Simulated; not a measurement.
Si started on a Ga site in zincblende GaP, 64 atoms, charge −1

The calculation used an electronic-structure code, DFT, PBEsol, PAW, plane waves.

Command:

```sh
dft run in.yaml --threads 8 --pin off --max-ram 118750MiB --runs-dir r --events-out ev --progress --plain --backend cuda --devices 0, --max-vram 170GiB
```

The input less its lattice and atoms:

```yaml
crystal:
  symmetry: { detect: false }
kpoints:
  mp_grid: { grid: [1, 1, 1], shift: [0.25, 0.25, 0.25] }
hamiltonian:
  xc: pbesol
total_charge: -1
scf:
  occupations: { method: fermi_dirac, width: 0.01 }
relax:
  f_tol: 0.03
  max_steps: 80
  escape_saddle: false
  adjacent_minimum: "off"
output:
  forces: true
  eigenvalues: true
  populations: true
  charged_corrections: { epsilon: 11.1 }
```

Start:

```xyz
64
Lattice="10.8770 0.0000 0.0000 0.0000 10.8770 0.0000 0.0000 0.0000 10.8770" Properties=species:S:1:pos:R:3 pbc="T T T"
Ga   10.8490   10.8381   10.8758
Ga    0.0088    0.0148    5.4545
Ga   10.8739    5.4161   10.8700
Ga   10.8537    5.4218    5.4316
Ga    5.4225   10.8758    0.0423
Ga    5.4161   10.8555    5.4176
Ga    5.4390    5.3882   10.8675
Ga    2.7254    2.7313    0.0171
Ga    2.7243    2.7385    5.4361
Ga    2.7379    8.1265   10.8472
Ga    2.7258    8.1520    5.4312
Ga    8.1511    2.7219   10.8674
Ga    8.1297    2.7040    5.4313
Ga    8.1594    8.1416    0.0108
Ga    8.1662    8.1668    5.4345
Ga    2.7205   10.8353    2.7407
Ga    2.7187   10.8574    8.1574
Ga    2.7350    5.4362    2.6869
Ga    2.7059    5.4184    8.1392
Ga    8.1955   10.8499    2.7291
Ga    8.1540    0.0390    8.1734
Ga    8.1129    5.4686    2.7157
Ga    8.1217    5.4449    8.1392
Ga    0.0083    2.6979    2.7231
Ga   10.8747    2.7560    8.1554
Ga   10.8738    8.1809    2.7196
Ga    0.0080    8.1632    8.1480
Ga    5.4447    2.7121    2.7008
Ga    5.4312    2.7337    8.1318
Ga    5.4507    8.1460    2.7049
Ga    5.4047    8.2096    8.1503
Si    5.4089    5.4064    5.3924
P     1.3499    1.3783    1.3730
P     1.3998    1.3707    6.7872
P     1.3841    6.7873    1.3820
P     1.3911    6.8043    6.7972
P     6.8136    1.3480    1.3653
P     6.8451    1.3207    6.8274
P     6.8220    6.7753    1.3588
P     6.8099    6.7709    6.7853
P     4.1135    4.0490    1.3501
P     4.0932    4.0943    6.8044
P     4.1108    9.5223    1.3632
P     4.0929    9.5375    6.7832
P     9.5035    4.1079    1.3716
P     9.5051    4.0723    6.7766
P     9.5182    9.5122    1.3295
P     9.4718    9.5116    6.8288
P     4.0534    1.3475    4.0820
P     4.0750    1.3550    9.4995
P     4.0595    6.7819    4.0743
P     4.1114    6.7476    9.5387
P     9.5203    1.3616    4.0464
P     9.5497    1.3229    9.5009
P     9.5046    6.7965    4.0486
P     9.5244    6.7963    9.5683
P     1.3248    4.1073    4.0510
P     1.3883    4.0781    9.4889
P     1.3549    9.5081    4.0767
P     1.3491    9.5209    9.5261
P     6.7754    4.0962    4.0799
P     6.8012    4.0737    9.5549
P     6.8076    9.5072    4.1098
P     6.8339    9.5228    9.4844
```

Steps:

| step | energy less the first (eV) | largest force component (eV/Å) |
| --- | --- | --- |
| start | 0.000 | 0.924 |
| 1 | -0.527 | 0.315 |
| 2 | -0.617 | 0.069 |
| 3 | -0.623 | 0.033 |
| 4 | -0.624 | 0.015 |

A structure on the way, about -0.53 eV from the start:

```
Ga Si P
1.0
    10.87698    0.00000    0.00000
     0.00000   10.87698    0.00000
     0.00000    0.00000   10.87698
Ga Si P
31 1 32
Direct
  0.99859 0.99820 0.99932
  0.99995 0.00000 0.50020
  0.99750 0.49870 0.99880
  0.00028 0.49834 0.49916
  0.49917 0.99956 0.00143
  0.49915 0.99863 0.49963
  0.49980 0.49804 0.99859
  0.25029 0.25035 0.00026
  0.25164 0.24991 0.50071
  0.25053 0.74854 0.99917
  0.25025 0.74947 0.49968
  0.74968 0.25049 0.99994
  0.75085 0.24983 0.50027
  0.75109 0.74830 0.99859
  0.74886 0.74921 0.49825
  0.25074 0.99786 0.25185
  0.24999 0.00015 0.75045
  0.25097 0.50080 0.24998
  0.24952 0.49889 0.75035
  0.75216 0.99956 0.25054
  0.74889 0.00100 0.75031
  0.74990 0.50162 0.24932
  0.74553 0.49939 0.74579
  0.00120 0.24827 0.25071
  0.00041 0.25107 0.75085
  0.00069 0.75013 0.24994
  0.99971 0.75104 0.74954
  0.50079 0.25079 0.24921
  0.49917 0.25003 0.75082
  0.50048 0.75135 0.24870
  0.49829 0.75076 0.74841
  0.49504 0.49373 0.49402
  0.12522 0.12462 0.12523
  0.12640 0.12583 0.62508
  0.12651 0.62412 0.12557
  0.12588 0.62501 0.62550
  0.62616 0.12517 0.12584
  0.62627 0.12480 0.62571
  0.62567 0.62454 0.12492
  0.61957 0.61952 0.61818
  0.37575 0.37470 0.12512
  0.37785 0.37635 0.62648
  0.37601 0.87568 0.12470
  0.37486 0.87504 0.62515
  0.87544 0.37459 0.12623
  0.87601 0.37481 0.62516
  0.87507 0.87408 0.12413
  0.87266 0.87378 0.62490
  0.37584 0.12519 0.37499
  0.37513 0.12459 0.87551
  0.37754 0.62573 0.37633
  0.37595 0.62429 0.87534
  0.87565 0.12539 0.37457
  0.87500 0.12401 0.87422
  0.87535 0.62516 0.37449
  0.87430 0.62368 0.87309
  0.12608 0.37430 0.37472
  0.12577 0.37559 0.87490
  0.12510 0.87412 0.37541
  0.12567 0.87481 0.87495
  0.62596 0.37702 0.37679
  0.62547 0.37449 0.87577
  0.62557 0.87511 0.37538
  0.62561 0.87390 0.87394
```

End:

```xyz
64
Lattice="10.8770 0.0000 0.0000 0.0000 10.8770 0.0000 0.0000 0.0000 10.8770" Properties=species:S:1:pos:R:3 pbc="T T T"
Ga    0.0116    0.0065    0.0072
Ga   10.8449   10.8398    5.4122
Ga   10.8472    5.4116   10.8412
Ga    0.0226    5.4490    5.4507
Ga    5.4166   10.8400   10.8411
Ga    5.4549    0.0172    5.4495
Ga    5.4540    5.4486    0.0200
Ga    2.7365    2.7301   10.8751
Ga    2.7283    2.7246    5.4473
Ga    2.7123    8.1567    0.0061
Ga    2.7350    8.1885    5.4376
Ga    8.1628    2.7066    0.0060
Ga    8.1929    2.7284    5.4375
Ga    8.1642    8.1604   10.8631
Ga    8.1182    8.1120    5.4118
Ga    2.7361   10.8747    2.7314
Ga    2.7117    0.0041    8.1582
Ga    2.7292    5.4455    2.7249
Ga    2.7342    5.4369    8.1888
Ga    8.1614    0.0049    2.7076
Ga    8.1659   10.8599    8.1602
Ga    8.1925    5.4356    2.7316
Ga    8.1202    5.4091    8.1159
Ga    0.0011    2.7313    2.7321
Ga    0.0105    2.7060    8.1576
Ga    0.0097    8.1571    2.7082
Ga   10.8661    8.1581    8.1617
Ga    5.4506    2.7227    2.7255
Ga    5.4425    2.7296    8.1889
Ga    5.4416    8.1873    2.7309
Ga    5.4150    8.1130    8.1145
Si    5.3299    5.3241    5.3260
P     1.3731    1.3686    1.3696
P     1.3534    1.3470    6.7871
P     1.3531    6.7866    1.3493
P     1.3841    6.8101    6.8102
P     6.7920    1.3479    1.3485
P     6.8144    1.3782    6.8107
P     6.8146    6.8090    1.3803
P     6.6870    6.6811    6.6840
P     4.0904    4.0845    1.3753
P     4.1031    4.0984    6.8230
P     4.0802    9.5133    1.3649
P     4.0858    9.5336    6.8045
P     9.5192    4.0754    1.3642
P     9.5386    4.0795    6.8043
P     9.5209    9.5157    1.3567
P     9.4885    9.4812    6.7889
P     4.0897    1.3734    4.0875
P     4.0805    1.3631    9.5141
P     4.1032    6.8212    4.0998
P     4.0858    6.8027    9.5344
P     9.5186    1.3630    4.0756
P     9.5205    1.3554    9.5163
P     9.5383    6.8030    4.0817
P     9.4873    6.7879    9.4854
P     1.3781    4.0853    4.0860
P     1.3691    4.0739    9.5148
P     1.3687    9.5141    4.0756
P     1.3603    9.5149    9.5171
P     6.8263    4.0975    4.0995
P     6.8085    4.0806    9.5348
P     6.8091    9.5321    4.0816
P     6.7931    9.4827    9.4833
```

The calculation finished and met its thresholds.

Time: 4.1 s of wall time on one NVIDIA GB200 with 8 processor threads, on a host shared with other runs; peak host memory 1.9 GiB.

(1) How much energy did the relaxation gain, and which atom moved most?

The run had no spin, and a state with a moment may lie lower. The one k point has no symmetry partners, which can distort the end along one axis.

Results:

(1) 0.62 eV in 4 steps, from a start with small random displacements; atom 40 (P) moved 0.18 Å, the median atom 0.04 Å (drift of the whole cell removed).
